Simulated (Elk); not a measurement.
# Eigenvalues along a path: a virtual crystal with nuclear charges 39.52

```
cell (Å)
  0.0000 2.4491 2.4491
  2.4491 0.0000 2.4491
  2.4491 2.4491 0.0000
atom  nuclear charge  fractional position
  1  39.52  0.0000 0.0000 0.0000
```

The cell is a prototype at a set volume, not relaxed; it needn't be the stable phase.

All numbers are LDA results (scalar-relativistic) from Elk 11.2.3 (with local patches), with a Γ-centred 14×14×14 k mesh, Fermi–Dirac smearing of 0.082 eV, R·Kmax = 7.5, lmax = 8, sphere radii Z=39.52 2.60 bohr, no spin polarisation. Methods: all-electron APW+lo with Dirac cores.

This run: fcc structure.

Fractional nuclear charges stand for the mean of neighbouring elements (virtual-crystal approximation).

Elk's basis wasn't converged run by run.

Path points, in fractions of the reciprocal vectors: Γ (0.000, 0.000, 0.000), X (0.500, 0.000, 0.500), U (0.625, 0.250, 0.625), K (0.375, 0.375, 0.750), L (0.500, 0.500, 0.500), W (0.500, 0.250, 0.750). The distance column jumps between branches of the path. Levels in eV from the Fermi level; bands 2 to 10, counted from the lowest band of the run. The gap is zero.

```
# k(1/Å) point b2 b3 b4 b5 b6 b7 b8 b9 b10
0.000 Γ -24.58 -24.58 -24.58 -5.03 1.28 1.28 1.28 3.26 3.26
0.183 - -24.61 -24.59 -24.59 -4.85 1.08 1.38 1.38 3.03 3.32
0.366 - -24.69 -24.62 -24.62 -4.34 0.59 1.68 1.68 2.42 3.50
0.550 - -24.81 -24.66 -24.66 -3.58 -0.01 1.69 2.19 2.19 3.77
0.733 - -24.93 -24.71 -24.71 -2.76 -0.56 1.17 2.89 2.89 4.08
0.916 - -25.04 -24.75 -24.75 -2.23 -0.99 1.23 3.75 3.75 4.40
1.099 - -25.11 -24.78 -24.78 -2.12 -1.27 1.83 4.63 4.65 4.65
1.283 X -25.13 -24.79 -24.79 -2.14 -1.36 2.22 4.72 5.14 5.14
1.434 - -25.12 -24.81 -24.79 -2.03 -1.28 1.95 4.42 5.06 5.52
1.585 - -25.09 -24.86 -24.77 -1.76 -1.08 1.41 3.82 4.84 6.39
1.736 U -25.03 -24.92 -24.74 -1.36 -0.85 0.86 3.19 4.50 5.98
2.522 K -25.03 -24.92 -24.74 -1.36 -0.85 0.86 3.19 4.50 5.98
2.692 - -24.98 -24.96 -24.71 -0.94 -0.71 0.36 2.61 3.99 5.66
2.862 - -25.01 -24.88 -24.68 -1.30 -0.17 0.05 2.24 3.42 5.74
3.032 - -24.99 -24.80 -24.65 -2.06 -0.05 0.46 2.11 2.84 5.34
3.202 - -24.92 -24.72 -24.62 -2.93 0.06 1.05 2.19 2.32 4.47
3.372 - -24.81 -24.66 -24.60 -3.76 0.36 1.44 1.88 2.45 3.70
3.542 - -24.70 -24.61 -24.59 -4.43 0.76 1.50 1.56 2.80 3.32
3.712 - -24.61 -24.59 -24.58 -4.87 1.13 1.35 1.36 3.13 3.25
3.882 Γ -24.58 -24.58 -24.58 -5.03 1.28 1.28 1.28 3.26 3.26
4.068 - -24.62 -24.58 -24.58 -4.85 1.10 1.36 1.36 3.18 3.18
4.253 - -24.73 -24.60 -24.60 -4.33 0.71 1.53 1.53 3.08 3.08
4.438 - -24.88 -24.62 -24.62 -3.60 0.34 1.54 1.54 3.28 3.28
4.623 - -25.03 -24.64 -24.64 -2.88 0.24 1.37 1.37 3.85 3.85
4.808 - -25.13 -24.65 -24.65 -2.45 0.48 1.19 1.19 4.45 4.45
4.993 L -25.17 -24.66 -24.66 -2.33 0.69 1.13 1.13 4.73 4.73
5.144 - -25.16 -24.68 -24.66 -2.21 0.48 1.08 1.23 4.69 4.90
5.296 - -25.13 -24.74 -24.68 -1.86 0.05 0.85 1.54 4.57 5.37
5.447 - -25.09 -24.81 -24.71 -1.36 -0.40 0.52 1.99 4.40 6.02
5.598 - -25.03 -24.89 -24.74 -0.79 -0.77 0.21 2.38 4.40 6.73
5.749 - -24.99 -24.94 -24.78 -1.01 -0.29 0.00 2.39 4.84 7.04
5.900 W -24.96 -24.96 -24.80 -1.09 -0.08 -0.08 2.30 5.17 7.60
6.061 - -25.03 -24.90 -24.80 -1.30 -0.62 0.57 2.68 5.17 6.96
6.221 - -25.08 -24.84 -24.79 -1.70 -1.02 1.27 3.53 5.17 6.20
6.381 - -25.12 -24.80 -24.79 -2.02 -1.27 1.92 4.36 5.15 5.48
6.542 X -25.13 -24.79 -24.79 -2.14 -1.36 2.22 4.72 5.14 5.14
```

Time and hardware: the Elk run behind this needed 19 s on one thread of Arm Neoverse N1. Launch command: `OMP_NUM_THREADS=1 elk`. The host was shared with other jobs, which can slow a run.
